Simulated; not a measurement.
## As, simple cubic: geometry optimisation

Theory: DFT, LDA (PW92), plane waves (420 eV) with PAW, scalar-relativistic. (PAW data from PBE, frozen cores regenerated.)

k-point mesh 12×12×12, Fermi-Dirac smearing 0.1 eV, no spin polarisation. Cell and atoms relax.

Starting structure:

```yaml
crystal:
  lattice:
    - [2.703744177, 0.0, 0.0]
    - [0.0, 2.703744177, 0.0]
    - [0.0, 0.0, 2.703744177]
  atoms:
    - { symbol: As, position: [0.0, 0.0, 0.0] }
hamiltonian:
  xc: lda
  pseudopotentials:
    kind: paw
    paw:
      As: "pseudopotentials/As.paw"
basis:
  ecutwfc: 420
  fft_grid_basis: typed
kpoints:
  mp_grid: { grid: [12, 12, 12], shift: [0, 0, 0] }
magnetization:
  spin_polarized: false
scf:
  occupations: { method: fermi_dirac, width: 0.1 }
relax:
  max_steps: 60
  f_tol: 0.01
  cell: {}
output:
  write_density: true
  write_potential: true
  elf: true
  volumetric_format: npy
```

What cell does the relaxation end in?

Pm-3m with a = 2.675 Å; 19.14 Å³ per atom against 19.76 at the start (-3.1 %).

How much energy does the relaxation gain?

5.3 meV per atom.

The run behind this needed 2.6 s of wall time on 2 threads (processor not recorded). The program was a development build.
